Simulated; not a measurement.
Trial structure of VMo3Se8, not yet relaxed:

Space group P-6m2 (No. 187). a = 3.466 Å, b = 3.466 Å, c = 28.255 Å, α = 90.00°, β = 90.00°, γ = 120.00°
```json
{"atom": "V", "site": "1a", "symmetry": "-6m2", "x": "0.0000", "y": "0.0000", "z": "0.0000"}
{"atom": "Mo", "site": "2h", "symmetry": "3m.", "x": "0.3333", "y": "0.6667", "z": "0.2500"}
{"atom": "Mo", "site": "1b", "symmetry": "-6m2", "x": "0.0000", "y": "0.0000", "z": "0.5000"}
{"atom": "Se", "site": "2g", "symmetry": "3m.", "x": "0.0000", "y": "0.0000", "z": "0.3111"}
{"atom": "Se", "site": "2g", "symmetry": "3m.", "x": "0.0000", "y": "0.0000", "z": "0.8111"}
{"atom": "Se", "site": "2h", "symmetry": "3m.", "x": "0.3333", "y": "0.6667", "z": "0.0611"}
{"atom": "Se", "site": "2h", "symmetry": "3m.", "x": "0.3333", "y": "0.6667", "z": "0.5611"}
```

Theory: DFT PBE, scalar-relativistic, plane waves, PAW. Settings: cutoff 420 eV, Γ-centred mesh 6×6×1 on the computed 12-atom cell, Gaussian smearing of 0.10 eV; collinear spin from starting moments 2.0 1.0 1.0 1.0 0.0 0.0 0.0 0.0 0.0 0.0 0.0 0.0 μB.

The zero of energy is the elements' standard structures at the same level; no fitted shifts are applied.

Task: How far from equilibrium is it?

Result: The pressure is -9.9 GPa (the mean over three directions, positive in compression), the largest force is 1.72 eV/Å, and the energy is −0.59 eV/atom against the elements. The shortest distance is 2.64 Å.

Task: How much does it gain on relaxing, and where does it end?

Result: Relaxing gains about 0.11 eV/atom in 16 ionic steps and ends at −0.691 eV/atom on the finer mesh. The symmetry stays P-6m2 (No. 187). The volume per atom shrinks by 2.8 %, from 24.5 to 23.8 Å³. The shortest distance goes from 2.64 Å (Mo–Se and V–Se) to 2.50 Å (V–Se). The ratio c/a of the conventional cell changes by a factor of 1.10. Conventional cell: a = 3.325 Å, c = 29.822 Å. Around V lie 6 Se at 2.50 Å; around Mo on a site of symmetry 3m lie 6 Se at 2.54 Å; Se on its first site has 3 Mo at 2.54 Å; 4 more sites not described.

The last run used collinear spin, a 12×12×2 mesh (in the run's order of axes) for its 12-atom cell and Gaussian smearing of 0.10 eV. No dispersion correction is applied, so the spacing and binding between layers, chains or molecules are poorly described. No Hubbard U is applied to the 3d shell of V. The reference form of Se is held partly by dispersion forces, which this level lacks. Another magnetic order may lie lower. The relaxation can't lower the symmetry of the start. A structure relaxed within its symmetry needn't be a true minimum.

Wall times with 12 atoms in the input, where recorded: PBE single point, 78 s; PBE cell relaxation (3 runs), 6 to 22 min each. They ran on 4 threads of Intel Xeon at 2.5 GHz (Skylake/Cascade Lake). Launch command: `dft run input.yaml --threads 4 --pin off --max-ram 8192MiB --backend cpu --events-out ev --progress --plain --runs-dir out`. Each time covers all that its run computed. The hosts were shared, so the times are rough. The program was a development build.
